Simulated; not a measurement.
# Monolayer NiSeS (1T type, a generated structure): simulated STM

Aim: relax monolayer NiSeS (1T type, a generated structure), then simulate its STM images at several biases.

Method: DFT PBE+D3(BJ), scalar-relativistic, plane waves, PAW.

### 1 Starting point

It takes space group P3m1 (No. 156, trigonal). The conventional cell has a = 3.230 Å, b = 3.230 Å, c = 19.739 Å, α = 90.00°, β = 90.00°, γ = 120.00°. Ni (site symmetry 3m) has 3 S at 2.31 Å and 3 Se at 2.31 Å as nearest neighbours. Around S (site symmetry 3m) lie 3 Ni at 2.31 Å. Around Se (site symmetry 3m) lie 3 Ni at 2.31 Å.

Structure file:

```xyz
3
Lattice="3.2297 0.0000 0.0000 -1.6148 2.7970 0.0000 0.0000 0.0000 19.7393" Properties=species:S:1:pos:R:3 pbc="T T T"
Ni    0.0000    0.0000    9.8696
S     0.0000    1.8647   11.2393
Se    1.6148    0.9323    8.5000
```

Free-standing sheet.

### 2 Relaxing the sheet and its cell in the plane

The input, input.yaml:

```yaml
crystal:
  lattice:
    - [3.22967904, 0.0, 0.0]
    - [-1.61483952, 2.79698409, 0.0]
    - [0.0, 0.0, 19.739287882]
  atoms:
    - { symbol: Ni, position: [0.0, 0.0, 0.5], spin: 2.0 }
    - { symbol: S, position: [0.33333333, 0.66666667, 0.5693866947] }
    - { symbol: Se, position: [0.66666667, 0.33333333, 0.4306133053] }
basis:
  ecutwfc: 420.0
  fft_grid_basis: typed
kpoints:
  mp_grid: { grid: [12, 12, 1] }
hamiltonian:
  xc: pbe
  dispersion: d3bj
scf:
  occupations: { method: gaussian, width: 0.05 }
output:
  forces: true
  eigenvalues: true
  populations: true
  stress: true
efield:
  axis: 3
  dipole_correction: true
  ramp_width: 0.04
magnetization:
  spin_polarized: true
relax:
  adjacent_minimum: "off"
  f_tol: 0.02
  max_steps: 60
  cell: { fix: [c, alpha, beta], stress_tol: 0.05 }
```

Started as:

```bash
> dft run input.yaml --threads 1 --pin off --max-ram 2211MiB --backend cpu --events-out ev --progress --plain --runs-dir out
```

What it wrote, shortened:

```text
Warning: RAYON_NUM_THREADS=1 ignored (pool sized by the plan → 1); use --threads N
[...]
Pseudopotentials: kind: paw
Pseudopotential: Ni, paw, valence charge 18, recommended cutoff 420 eV (normal), Ni.paw
Pseudopotential: S, paw, valence charge 6, recommended cutoff 420 eV (normal), S.paw
Pseudopotential: Se, paw, valence charge 16, recommended cutoff 420 eV (normal), Se.paw
Functional definition: PBE
[...]
Crystal: 3 atoms, lattice volume = 178.312 Å³
Basis set: ecut = 420 eV, 3545 PW (Γ), exchange–correlation on 48×48×270 points (8 copies of the dense FFT grid, shifted against one another)
Bands: 26, of which v1, the nominal top of the filled ones, is band 20 counted from 1 (19 counted from 0)
Symmetry: 6 space group operations
k-points: 19 of 144 (time reversal used)
[...]
Starting moments: Σ|m| = 2 μB on 1 of 3 sites
[...]
SCF iter   1: F=—  HF=-12210.125025 eV  |F-HF|=—  |Δ(HF+E_count)|=         —  Δρ=3.46e-2 (↑3.46e-2 ↓2.39e-2)  dr2=1.51e0  dr2_m=1.09e0  M=1.092 μB ∫|m|=1.332 μB  β_m=0.66  ethr=3.10e-3  p=-0.000 e·Å  D=-1.05e-6 V/Å  ΔV_dip=0.00 eV  dr2_dipole=1.87e-1  V_vac-E_F(+/−)=6.06/6.06 eV  [...]
spin=Collinear: LDOS preconditioning applied to the charge; magnetization (m = ρ↑ − ρ↓) channel mixes plain (no charge-response kernel on spin).
[...]
WARN: the starting moments were not kept: the SCF closed with an absolute magnetisation of 6.7e-5 μB, where they sum to 2 μB in size (1 site). That is at most 0.1 of that sum. Measured as dr2_m measures the in/out step, that magnetisation stands 1.4e-9 eV from none, at or under the [...]
E sigma→0 (E₀):  -12212.301105 eV
Entropy (-TS):   -0.000002 eV (-0.001 meV/atom)
Fermi energy:    -1.063851 eV
Dipole field:    D = -0.037912 V/Å  (p = -0.041516 e·Å, saw-weighted, corrected)
Work function:   Φ+ = 5.5404 eV   Φ− = 4.7921 eV
Levels:          The Fermi level and band energies are counted from a zero that moves with the ramp; work functions are not
[...]
--- Forces (eV/Å), atoms counted from 1 ---
  atom   1  Ni    -0.00000000    -0.00000000     0.00198811
  atom   2  S      0.00000000     0.00000000    -0.00102173
  atom   3  Se     0.00000000     0.00000000    -0.00096983
[...]
--- Stress (GPa, compression-positive) ---
        0.027699      -0.000000       0.000000
       -0.000000       0.027699      -0.000000
       -0.000000      -0.000000      -0.003096
  P = ⅓ Tr σ = 0.0174 GPa (0.174 kbar)
--- Band table (eV; the first three rows and the last of 38) ---
[... band rows left out ...]
[...]
--- Relaxed structure (6 steps of the walk, 6 accepted, 1 SCFs on fresh bases) ---
  F+E_penalty+E_count = -12212.30110608 eV   max|allowed force component| = 1.989e-3 eV/Å   (the final SCF, on the basis selected at the relaxed cell)
  cell:  # Å, volume = 198.1557 Å³
    - [3.404647877559142, 1.2950295671279847e-17, 3.2018208800167694e-83]
    - [-1.702323938779571, 2.948511552906987, 1.120503480064317e-83]
    - [1.9569023227294306e-82, 1.9205962937445892e-82, 19.739287882]
  atoms:
    - { symbol: Ni, position: [1.227985957525146e-18, -2.003558466043413e-34, 0.5027145779275826] }
    - { symbol: S, position: [0.3333333333333333, 0.6666666666666666, 0.5603631311673797] }
    - { symbol: Se, position: [0.6666666666666666, 0.3333333333333333, 0.4369222909050381] }
--- Löwdin populations: 3 sites ---
  site symbol       q [e]    m [muB]
     0     Ni     17.3061    -0.0000
     1      S      6.2715    -0.0000
     2     Se     16.1805     0.0000
  spilling = 0.006047 (of n_electrons = 40.000000)
```

Run time: 2.3 min. Hardware: 1 thread of Intel Xeon Platinum 8488C (Sapphire Rapids), shared host; peak memory 0.6 GiB.

Relaxation path:

```
step  E - E(step 1) (eV/cell)  largest force component (eV/Å)
   1                   0.0000                          1.4339
   2                  -0.1648                          0.6266
   3                  -0.1933                          0.3512
   4                  -0.2143                          0.0994
   5                  -0.2151                          0.0377
   6                  -0.2152                          0.0023
   7                  -0.2168                          0.0020
```

Step 1 is the start. Step 7 repeats the geometry before it on a plane-wave basis chosen anew for that cell, so its energy need not be comparable with the rows above.

|  | before | after | change |
| --- | --- | --- | --- |
| a (Å) | 3.230 | 3.405 | +5.4 % |
| b (Å) | 3.230 | 3.405 | +5.4 % |
| γ (°) | 120.00 | 120.00 | -0.0 % |
| thickness between outer atoms (Å) | 2.739 | 2.437 | -11.0 % |

The cell repeats along c, and a dipole correction in the vacuum removes the field between the copies.

This gives gap on the mesh 0.25 eV (a mesh can miss band crossings, so it may be none); dipole along +c -0.042 e·Å per cell.

### 3 The cell for the images

Clean surface before relaxation. Layers, bottom to top:

```csv
plane,atoms per cell,height over the lowest (Å)
1,Se,0.00
2,Ni,1.30
3,S,2.44
```

### 4 Relaxing the atoms

The input, input.yaml:

```yaml
crystal:
  lattice:
    - [3.4046478776, 0.0, 0.0]
    - [-1.7023239388, 2.9485115529, 0.0]
    - [0.0, 0.0, 19.4366342823]
  atoms:
    - { symbol: Ni, position: [0.0, 0.0, 0.5041352711] }
    - { symbol: S, position: [0.3333333333, 0.6666666667, 0.5626814871] }
    - { symbol: Se, position: [0.6666666667, 0.3333333333, 0.4373185129] }
basis:
  ecutwfc: 420.0
  fft_grid_basis: typed
kpoints:
  mp_grid: { grid: [9, 9, 1] }
hamiltonian:
  xc: pbe
  dispersion: d3bj
scf:
  occupations: { method: gaussian, width: 0.05 }
output:
  forces: true
  eigenvalues: true
efield:
  axis: 3
  dipole_correction: true
  ramp_width: 0.04
relax:
  adjacent_minimum: "off"
  f_tol: 0.04
  max_steps: 40
```

Started as:

```bash
> dft run input.yaml --threads 1 --pin off --max-ram 2211MiB --backend cpu --events-out ev --progress --plain --runs-dir out
```

What it wrote, shortened:

```text
Warning: RAYON_NUM_THREADS=1 ignored (pool sized by the plan → 1); use --threads N
[...]
[... 5 set-up lines as earlier in the session ...]
[...]
Crystal: 3 atoms, lattice volume = 195.117 Å³
Basis set: ecut = 420 eV, 3821 PW (Γ), exchange–correlation on 48×48×270 points (8 copies of the dense FFT grid, shifted against one another)
Bands: 24, of which v1, the nominal top of the filled ones, is band 20 counted from 1 (19 counted from 0)
[... 1 set-up line as earlier in the session ...]
Space group: P3m1 (ITA 156), of the structure as read, at distance tolerance 5.8e-5 Å
k-points: 12 of 81 (time reversal used)
[...]
E sigma→0 (E₀):  -12212.300313 eV
Entropy (-TS):   -0.000001 eV (-0.000 meV/atom)
Fermi energy:    -0.977280 eV
Dipole field:    D = -0.038342 V/Å  (p = -0.041344 e·Å, saw-weighted, corrected)
Work function:   Φ+ = 5.5154 eV   Φ− = 4.7701 eV
Levels:          The Fermi level and band energies are counted from a zero that moves with the ramp; work functions are not
[...]
--- Forces (eV/Å), atoms counted from 1 ---
  atom   1  Ni    -0.00000000     0.00000000     0.00587464
  atom   2  S      0.00000000    -0.00000000    -0.00443026
  atom   3  Se     0.00000000     0.00000000    -0.00143922
[...]
--- Band table (eV; the first three rows and the last of 12) ---
[... band rows left out ...]
[...]
--- Relaxed structure (2 steps of the walk, 2 accepted, 0 SCFs on fresh bases) ---
  F+E_penalty+E_count = -12212.30031290 eV   max|allowed force component| = 5.873e-3 eV/Å
  atoms:
    - { symbol: Ni, position: [0.0, 0.0, 0.5041352711] }
    - { symbol: S, position: [0.33333333333333337, 0.6666666666666667, 0.5626814871] }
    - { symbol: Se, position: [0.6666666666666667, 0.33333333333333337, 0.4373185129] }
```

Wall time 9.5 s (1 thread of Intel Xeon Platinum 8488C (Sapphire Rapids), shared host); peak memory 0.48 GiB.

The steps of the relaxation:

```
step  energy from step 1 (eV/cell)  largest force component (eV/Å)
   1                        0.0000                          0.0053
   2                        0.0000                          0.0059
```

Step 1 is the start.

This gives gap on the mesh 0.29 eV (a mesh can miss band crossings, so it may be none); dipole along +c -0.041 e·Å per cell.

### 5 Densities by energy window

The windows are in eV from the zero of bias; a denser mesh resolves them.

Edit input.yaml of step 4 so:

```diff
@@ -13,3 +13,3 @@
 kpoints:
-  mp_grid: { grid: [9, 9, 1] }
+  mp_grid: { grid: [24, 24, 1] }
 hamiltonian:
@@ -22,2 +22,16 @@
   eigenvalues: true
+  band_densities:
+    - { e_range: [-2.15, -1.35] }
+    - { e_range: [-1.35, -0.75] }
+    - { e_range: [-0.75, -0.4] }
+    - { e_range: [-0.4, 0.0] }
+    - { e_range: [0.0, 0.4] }
+    - { e_range: [0.4, 0.75] }
+    - { e_range: [0.75, 1.35] }
+    - { e_range: [1.35, 1.95] }
+  band_residual_tolerance: 1.0e-05
+  write_potential: true
+  elf: true
+  write_density: true
+  volumetric_format: npy
 efield:
@@ -26,5 +40,7 @@
   ramp_width: 0.04
-relax:
-  adjacent_minimum: "off"
-  f_tol: 0.04
-  max_steps: 40
+checkpoint:
+  read: start.run
+  write: ck
+  compress: false
+  write_wavefunctions: false
+  write_every: 100000
```

Started as:

```bash
> dft run input.yaml --threads 1 --pin off --max-ram 2211MiB --backend cpu --events-out ev --progress --plain --runs-dir out
```

What it wrote, shortened:

```text
Warning: RAYON_NUM_THREADS=1 ignored (pool sized by the plan → 1); use --threads N
[...]
[... 5 set-up lines as earlier in the session ...]
[...]
Crystal: 3 atoms, lattice volume = 195.117 Å³
Basis set: ecut = 420 eV, 3821 PW (Γ), exchange–correlation on 48×48×270 points (8 copies of the dense FFT grid, shifted against one another)
Bands: 24, of which v1, the nominal top of the filled ones, is band 20 counted from 1 (19 counted from 0)
[... 2 set-up lines as earlier in the session ...]
k-points: 61 of 576 (time reversal used)
[...]
  atom   1  Ni    -0.00000000     0.00000000     0.00234267
  atom   2  S     -0.00000000    -0.00000000    -0.00037687
  atom   3  Se     0.00000000     0.00000000    -0.00196518
[...]
--- Band table (eV; the first three rows and the last of 61) ---
[... band rows left out ...]
[...]
--- Band densities, each state counted as filled ---
  window                                       electrons  max residual (eV)  cut levels
  e_range: [-2.15, -1.35]                       2.986111             3.5e-9           0
  e_range: [-1.35, -0.75]                       1.211806             3.3e-9           0
  e_range: [-0.75, -0.4]                        0.666667             3.0e-9           0
  e_range: [-0.4, 0]                            0.173611             3.1e-9           0
  e_range: [0, 0.4]                             0.736111             2.8e-6           0
  e_range: [0.4, 0.75]                          0.881944             2.9e-6           0
  e_range: [0.75, 1.35]                         2.083333             3.5e-6           0
  e_range: [1.35, 1.95]                         0.298611             3.3e-6           0
```

Run time: 36 s. Hardware: 1 thread of Intel Xeon Platinum 8488C (Sapphire Rapids), shared host; peak memory 0.64 GiB.

Read from this run: gap on the mesh 0.25 eV (a mesh can miss band crossings, so it may be none); dipole along +c -0.041 e·Å per cell.

band_densities.tsv:

```
# window	n_electrons	max_residual_ev	n_cut_levels
# fermi_ev = -0.998415
# range_zeros_ev = -0.998415
# range_zeros_ev: from where a range's energies are measured, in spin up and in spin down where the run solves two channels
e_range_-2.15_-1.35	2.986111	3.480e-9	0
e_range_-1.35_-0.75	1.211806	3.322e-9	0
e_range_-0.75_-0.4	0.666667	2.988e-9	0
e_range_-0.4_0	0.173611	3.128e-9	0
e_range_0_0.4	0.736111	2.765e-6	0
e_range_0.4_0.75	0.881944	2.850e-6	0
e_range_0.75_1.35	2.083333	3.498e-6	0
e_range_1.35_1.95	0.298611	3.322e-6	0
```

### 6 Tersoff–Hamann images

Simulated STM (Tersoff–Hamann, s-wave tip, no tip–sample forces). Zero bias lies in the gap, 0.12 eV above the top filled level.

Images at several biases, each described by its contrast.

```csv
bias,height (Å),bright/dark,brightest over
−2.15 V,2.5,4.5,top S atoms
−1.35 V,2.5,3.3,top S atoms
−0.75 V,2.5,2.8,top S atoms
−0.40 V,2.5,1.7,points between S and Ni atoms (bridge)
+0.40 V,2.5,2.7,top S atoms
+0.75 V,2.5,2.6,top S atoms
+1.35 V,2.5,2.8,top S atoms
+1.95 V,2.5,2.8,top S atoms
```

The slab has a gap of 0.25 eV on its k-mesh, so no current flows between −0.12 V and +0.13 V.

Constant-current image at a set point of 1.8 × 10⁻⁶ e/Å³, bias −0.40 V (filled states), over one surface cell. Columns run along a, rows up along b; exposed atoms at S (0.33, 0.67), Ni (0.00, 0.00), Se (0.67, 0.33).

Ten even steps from ' ' (0.00 pm) to '@' (10.73 pm):
```
..::--++**##%%%%%%%%%%%%##**++--::..
::--++**%%%%@@@@@@@@@@%%%%**++--::..
--++**%%@@@@@@@@@@@@@@@@%%**++--::::
==**%%@@@@@@@@@@@@@@@@@@%%**==::::::
++##%%@@@@@@@@@@@@@@@@%%##++--::::--
**%%@@@@@@@@@@@@@@@@@@%%**==::::::==
##%%@@@@@@@@@@@@@@@@%%##++--::::--++
##%%@@@@@@@@@@@@@@%%##++--::..::--++
##%%@@@@@@@@@@@@%%##**==::....::==**
##%%@@@@@@@@@@%%##**==::..  ..::==**
##%%%%@@@@%%%%##++==::..    ..::==++
**##%%%%%%##**++--::..      ..::--++
++********++==--::..        ..::--==
==++++++==--::::..............::::--
--------::::::::::::::::::::::::::::
::::::::::::::----======----::::::::
......::::--==++++****++++==--::::..
....::--==++**##########**++==--::..
```

The brightest spots lie over the top S atoms; the darkest points are over the Se atoms about 2.4 Å below the slab's top atoms. The corrugation is 11 pm at a mean tip height of 3.0 Å.

Constant-current image at a set point of 4.7 × 10⁻⁵ e/Å³, bias +0.40 V (empty states), over one surface cell. Columns run along a, rows up along b; exposed atoms at S (0.33, 0.67), Ni (0.00, 0.00), Se (0.67, 0.33).

Ten even steps from '0' (0.00 pm) to '9' (27.53 pm):
```
001345677776543100
113456788876543110
234578899887543211
345788999887543222
456889999886543223
567899999876543334
678999999876543345
678999998765444445
678888887665444456
677888776654444456
666776665544444455
555555554444444445
444444444444444444
333333334444444333
211222334444443322
101122344555443221
000123455665543210
001234566666543210
```

The brightest spots lie over the top S atoms; the darkest points are over the Ni atoms about 1.1 Å below the slab's top atoms. The corrugation is 28 pm at a mean tip height of 3.0 Å.

### 7 More from the same densities

Decay of the current with height.

Near 4 Å the plane average falls as exp(−2.67 z/Å), a factor of 14 per ångström, which gives an apparent barrier of 6.8 eV (0.952 eV Å² times the slope squared). The vacuum level lies 5.54 eV above zero bias.

Shares of each window's states by atomic plane (%), top plane first:

```csv
window (eV),states,1 S,2 Ni,3 Se
-2.15 to -1.35,2.99,19,63,18
-1.35 to -0.75,1.21,30,43,27
-0.75 to -0.4,0.67,38,31,31
-0.4 to +0,0.17,42,22,36
+0 to +0.4,0.74,25,47,29
+0.4 to +0.75,0.88,26,45,29
+0.75 to +1.35,2.08,26,42,32
+1.35 to +1.95,0.30,26,35,39
```

### 8 What came out

```
                             quantity    value
vacuum level over zero bias, top face  5.54 eV
          gap of the slab on its mesh  0.25 eV
 corrugation at −0.40 V, tip 3.0 Å up    11 pm
 corrugation at +0.40 V, tip 3.0 Å up    28 pm
```

What this shows: At −0.40 V the brightest spots lie over the top S atoms; the darkest points are over the Se atoms about 2.4 Å below the slab's top atoms. At +0.40 V the brightest spots lie over the top S atoms; the darkest points are over the Ni atoms about 1.1 Å below the slab's top atoms. A real tip's own states and forces would change the contrast.
